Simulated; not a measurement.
A free-standing Janus 1T monolayer of CaFCl was relaxed with 5 functionals in a plane-wave code, cell and atoms free, the symmetry of the start kept (meshes: PBE 12×12×1, r2SCAN 12×12×1, PBEsol 12×12×1, LDA 12×12×1, HSE06 6×6×1). Note: simulated data, non-magnetic, for a generated structure that need not be the stable one.

The PBE result:
```
Ca F Cl
1.0
     3.80728    0.00000    0.00000
    -1.90364    3.29720    0.00000
     0.00000    0.00000   29.53852
Ca F Cl
1 1 1
Direct
  0.00000 0.00000 0.31256
  0.33333 0.66667 0.34195
  0.66667 0.33333 0.25955
```
Periodic in the plane only; c spans the vacuum.

In-plane lattice: a = 3.807 Å, b = 3.807 Å, γ = 120.0°; thickness between the outer nuclei 2.43 Å. Ca has 3 F at 2.36 Å and 3 Cl at 2.70 Å; F has 3 Ca at 2.36 Å; Cl has 3 Ca at 2.70 Å.

Question: What lattice does PBEsol give?

Answer: a = 3.747 Å; the area differs by -3.2 % from PBE's. Ca is surrounded by 3 F at 2.32 Å and 3 Cl at 2.67 Å; F is surrounded by 3 Ca at 2.32 Å; Cl is surrounded by 3 Ca at 2.67 Å.

Question: What lattice does r2SCAN give?

Answer: a = 3.776 Å; the area differs by -1.6 % from PBE's. Around Ca lie 3 F at 2.34 Å and 3 Cl at 2.68 Å; around F lie 3 Ca at 2.34 Å; around Cl lie 3 Ca at 2.68 Å.

Question: Held at the r2SCAN cell, what mean stress do LDA and PBE find, and does its sign point to their own minimum?

Answer: Yes. LDA -2.00 N/m, and its relaxed area is -5.1 % from r2SCAN's; PBE +0.65 N/m, and its relaxed area is +1.6 % from r2SCAN's. Compression counts positive, so a positive stress asks for a larger cell.

Wall times with 3 atoms in the input: LDA single point, 5.1 s; PBE band structure, 6.6 s; PBEsol relaxation, 15 s; LDA relaxation, 24 s; PBE relaxation, 27 s; r2SCAN relaxation, 40 s; HSE06 relaxation, 5.9 min. They ran on 4 threads of Arm Neoverse V1. Launch command: `dft run input.yaml --threads 4 --pin off --max-ram 5529MiB --backend cpu --events-out ev --progress --plain --runs-dir out`. This isn't a like-for-like benchmark. The hosts were shared, and the program was a development build.
